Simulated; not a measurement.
## Ga2PN (ordering on wurtzite): the band gap by level of theory

All numbers come from a PAW code. No spin polarisation. The prototype was imposed, so other structures may be more stable.

The cell is Ga2PN as one 8-atom ordering (Cm) on the wurtzite lattice; cell and atoms were relaxed with r2SCAN. The symmetry is Cm (No. 8, monoclinic); a = 12.950 Å, b = 3.529 Å, c = 6.086 Å, β = 117.2° in the conventional setting, 15.46 Å³ an atom. N is surrounded by 4 Ga at 2.03–2.07 Å; N is surrounded by 4 Ga at 1.95–2.09 Å; Ga is surrounded by 3 N at 2.03–2.09 Å and 1 P at 2.36 Å; Ga is surrounded by 2 N at 2.06–2.07 Å and 2 P at 2.28 Å; P is surrounded by 4 Ga at 2.28–2.32 Å; P is surrounded by 4 Ga at 2.25–2.36 Å; Ga is surrounded by 1 N at 1.95 Å and 3 P at 2.25–2.28 Å; Ga is surrounded by 2 N at 2.04 Å and 2 P at 2.29–2.32 Å.

```
CELL_PARAMETERS angstrom
6.55329 -1.76425 -0.01621
6.55329 1.76425 -0.01621
-2.89053 0.00000 5.35553
ATOMIC_POSITIONS crystal
N 0.00846 0.00846 0.67435
N 0.74138 0.74138 0.07671
Ga 0.18432 0.18432 0.87073
Ga 0.91998 0.91998 0.28771
P 0.49185 0.49185 0.16853
P 0.25873 0.25873 0.58670
Ga 0.68854 0.68854 0.32760
Ga 0.45674 0.45674 0.75767
```

Gaps on the r2SCAN cell, each the least over its mesh and the special points:
```csv
level,k mesh,gap (eV),kind,edges,least direct gap (eV),rough cost
PBE,8×8×6,0,–,–,–,40 core-seconds
r2SCAN,8×8×6,0.15,direct,Γ,0.15,80 core-seconds
HSE06,4×4×4,0.65,direct,Γ,0.65,7 core-minutes
```
All runs use a smearing of 0.02 eV.
Wave cutoffs: 420 eV, 500 eV (r2SCAN).
Costs come from shared machines and give only the order; PBE's includes the band path. The runs had 4 threads of Intel(R) Xeon(R) 6975P-C (Granite Rapids) (shared host).

HSE06 gives a direct gap of 0.65 eV at Γ.

The levels disagree on the kind of gap: direct with r2SCAN, HSE06; zero gap with PBE.

The meshes of the hybrids are coarse, so their gaps aren't converged to the digits shown.
